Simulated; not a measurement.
Polymorphs of ZnSn₂N₃

The calculation used DFT PBE, scalar-relativistic, plane waves, PAW. Settings: cutoff 420 eV, Γ-centred meshes spaced at most about 0.3 Å⁻¹, and about 0.25 Å⁻¹ or finer for metals (2π included), Gaussian smearing. No spin polarisation.

Energies over the elements count from the elements' standard structures at the same level (N₂ as a molecule), with no fitted energy shifts. The references include grey tin.

All energies are static (0 K, no zero-point motion). The comparison covers the computed candidates alone. The k mesh leaves some 4 meV/atom of noise in the energy of each metallic cell. Weakly bound directions are ill-defined at this level, which has no dispersion term (P-4m2), and this can change margins and order among such cells. Kohn–Sham gaps at this level usually fall short of measured ones. In Imm2, R3m, R-3m, Cmmm, P6/mmm at 14.6 Å³/atom and others an odd number of electrons in the primitive cell allows no gap without spin; a larger cell or a magnetic state could open one.

Invented guesses were relaxed alike, and ends that match in structure were merged. ΔE counts from the first row. Coordination counts N atoms around Sn and Zn (those within 1.25 times the shortest such distance or 1.15 times the sum of covalent radii; a plus sign parts nearer from farther groups; the shortest distance is added where it is long for a bond; a slash parts the counts of unlike sites). The ends were matched against large subsets of the Crystallography Open Database and the Materials Project, so a missing match doesn't prove that a structure is unreported.

| # | reached from | type and space group | atoms | Å³/atom | coordination | ΔE (meV/atom) | gap on mesh (eV) | in databases |
| --- | --- | --- | --- | --- | --- | --- | --- | --- |
| 1 | a cell proposed by chemical analogy | Imm2 (No. 44) | 6 | 15.1 | Zn 4, Sn 4 | 0 | 0.00 | no match |
| 2 | a cell proposed by chemical analogy | Cmc2_1 (No. 36) | 12 | 15.1 | Zn 4, Sn 4 | 5 | 0.00 | no match |
| 3 | a relaxed cell, shaken at random and relaxed again | P1 (No. 1) | 12 | 14.7 | Zn 3, Sn 3/5 | 39 | 0.23 | no match |
| 4 | LiFe2O3 type (P1), changed on relaxing | R3m (No. 160) | 6 | 13.4 | Zn 1+3, Sn 3+3/6 | 131 | 0.00 | no match |
| 5 | Y2CoRu3 type (R-3m) | R-3m (No. 166) | 6 | 14.0 | Zn 6, Sn 3 | 703 | 0.00 | no match |
| 6 | TbCo2Ni3 type (Cmmm) | Cmmm (No. 65) | 6 | 15.6 | Zn 2, Sn 4+2 | 745 | 0.00 | no match |
| 7 | LuB2Os3 type (P6/mmm) | P6/mmm (No. 191) | 6 | 14.6 | Zn 12 from 3.3 Å, Sn 6 | 797 | 0.00 | no match |
| 8 | random cell | P-4m2 (No. 115) | 6 | 17.8 | Zn 4 from 2.3 Å, Sn 2 | 1090 | 0.00 | no match |
| 9 | random cell | P6/mmm (No. 191) | 6 | 20.8 | Zn 6, Sn 6 from 3.6 Å | 1806 | 0.00 | no match |

The first two are tied within the noise. The first: Space group Imm2 (No. 44), orthorhombic, a = 3.545 Å, b = 10.428 Å, c = 4.896 Å. Zn has 4 N at 2.10–2.12 Å; around Sn lie 4 N at 2.12–2.17 Å; around N on a site of symmetry m lie 1 Zn at 2.12 Å and 3 Sn at 2.16–2.17 Å; N on a site of symmetry mm2 is surrounded by 2 Zn at 2.10 Å and 2 Sn at 2.12 Å. Its energy over the elements is +0.24 eV/atom. It can't be a ground state, since the elements alone are lower. An observed structure of this formula, if there is one, may be missing.

```cif
data_structure
_symmetry_space_group_name_H-M 'Imm2'
_symmetry_Int_Tables_number 44
_cell_length_a 3.5453
_cell_length_b 10.4279
_cell_length_c 4.8964
_cell_angle_alpha 90.000
_cell_angle_beta 90.000
_cell_angle_gamma 90.000
_cell_volume 181.02
loop_
_atom_site_label
_atom_site_type_symbol
_atom_site_symmetry_multiplicity
_atom_site_Wyckoff_symbol
_atom_site_fract_x
_atom_site_fract_y
_atom_site_fract_z
_atom_site_occupancy
Zn1 Zn 2 a 0.00000 0.00000 0.99118 1
Sn1 Sn 4 d 0.50000 0.16304 0.50165 1
N1 N 4 d 0.50000 0.33564 0.74722 1
N2 N 2 b 0.50000 0.00000 0.76108 1
```

The second: Space group Cmc2_1 (No. 36), orthorhombic, a = 10.414 Å, b = 6.018 Å, c = 5.770 Å. Around Zn lie 4 N at 2.07–2.13 Å; Sn has 4 N at 2.12–2.18 Å; N on a site of symmetry 1 has 1 Zn at 2.13 Å and 3 Sn at 2.16–2.18 Å; N on a site of symmetry m has 2 Zn at 2.07–2.09 Å and 2 Sn at 2.12 Å. Counting N atoms around Sn and Zn, the first and the second both have Zn 4, Sn 4. Shaken at random and relaxed again, row 7 falls into row 3, 0.76 eV/atom lower, so it is a saddle point or a shallow minimum. Cells without such a test can be saddle points.

```cif
data_structure
_symmetry_space_group_name_H-M 'Cmc2_1'
_symmetry_Int_Tables_number 36
_cell_length_a 10.4136
_cell_length_b 6.0177
_cell_length_c 5.7700
_cell_angle_alpha 90.000
_cell_angle_beta 90.000
_cell_angle_gamma 90.000
_cell_volume 361.59
loop_
_atom_site_label
_atom_site_type_symbol
_atom_site_symmetry_multiplicity
_atom_site_Wyckoff_symbol
_atom_site_fract_x
_atom_site_fract_y
_atom_site_fract_z
_atom_site_occupancy
Zn1 Zn 4 a 0.50000 0.83959 0.99165 1
Sn1 Sn 8 b 0.33697 0.32757 0.99891 1
N1 N 8 b 0.33595 0.33256 0.62089 1
N2 N 4 a 0.50000 0.15815 0.12874 1
```
